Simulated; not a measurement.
## Guessed and relaxed cells of LuAl3N4

The guess for LuAl3N4 was proposed by analogy with related compounds (I-42m, No. 121). Its size is a guess.

start.cif

```cif
data_structure
_symmetry_space_group_name_H-M 'I-42m'
_symmetry_Int_Tables_number 121
_cell_length_a 4.7500
_cell_length_b 4.7500
_cell_length_c 9.5000
_cell_angle_alpha 90.000
_cell_angle_beta 90.000
_cell_angle_gamma 90.000
_cell_volume 214.34
loop_
_atom_site_label
_atom_site_type_symbol
_atom_site_symmetry_multiplicity
_atom_site_Wyckoff_symbol
_atom_site_fract_x
_atom_site_fract_y
_atom_site_fract_z
_atom_site_occupancy
Lu1 Lu 2 a 0.00000 0.00000 0.00000 1
Al1 Al 2 b 0.50000 0.50000 0.00000 1
Al2 Al 4 d 0.50000 0.00000 0.25000 1
N1 N 8 i 0.76500 0.76500 0.36800 1
```

The calculation used DFT PBE, scalar-relativistic, plane waves, PAW. Cutoff 420 eV, Gaussian smearing, Γ-centred meshes. Cell and atoms relax first on a coarse mesh, the cell is then made exact in the group found at 0.06 to 0.08 Å, and last on a converged mesh; the steps can't lower the symmetry of their start. No spin polarisation.

end.cif

```cif
data_structure
_symmetry_space_group_name_H-M 'I-42m'
_symmetry_Int_Tables_number 121
_cell_length_a 4.6285
_cell_length_b 4.6285
_cell_length_c 9.0092
_cell_angle_alpha 90.000
_cell_angle_beta 90.000
_cell_angle_gamma 90.000
_cell_volume 193.00
loop_
_atom_site_label
_atom_site_type_symbol
_atom_site_symmetry_multiplicity
_atom_site_Wyckoff_symbol
_atom_site_fract_x
_atom_site_fract_y
_atom_site_fract_z
_atom_site_occupancy
Lu1 Lu 2 a 0.00000 0.00000 0.00000 1
Al1 Al 2 b 0.50000 0.50000 0.00000 1
Al2 Al 4 d 0.50000 0.00000 0.25000 1
N1 N 8 i 0.77429 0.77429 0.36473 1
```

The symmetry stays I-42m (No. 121). The volume per atom shrinks by 10.0 %, from 13.4 to 12.1 Å³. The shortest distance goes from 2.02 Å (Al–N) to 1.92 Å (Al–N).

```
Volume per atom                          : 12.06 Å³
Density                                  : 5.37 g/cm³
Formation energy                         : −1.279 eV/atom
Gap on the 8×8×8 mesh of the 8-atom cell : 2.66 eV
```

Energies over the elements count from the elements' standard structures at the same level (N₂ as a molecule), with no fitted energy shifts.

The last run used Gaussian smearing of 0.02 eV. Kohn–Sham gaps at this level usually fall short of measured ones. A structure relaxed within its symmetry needn't be a true minimum. Another cell of the same search, in Pmn2_1, lies 73 meV/atom lower, so this cell isn't the stable form at this level.

Timing: 3 of the runs behind this (PBE cell relaxation; inputs of 8 to 16 atoms) took 62 s to 10 min of wall time each, on one thread of Intel Xeon at 2.5 GHz (Skylake/Cascade Lake). Launch command: `dft run input.yaml --threads 1 --pin off --max-ram 2560MiB --backend cpu --events-out ev --progress --plain --runs-dir out`. The hosts were shared, so the times are rough. The program was a development build.
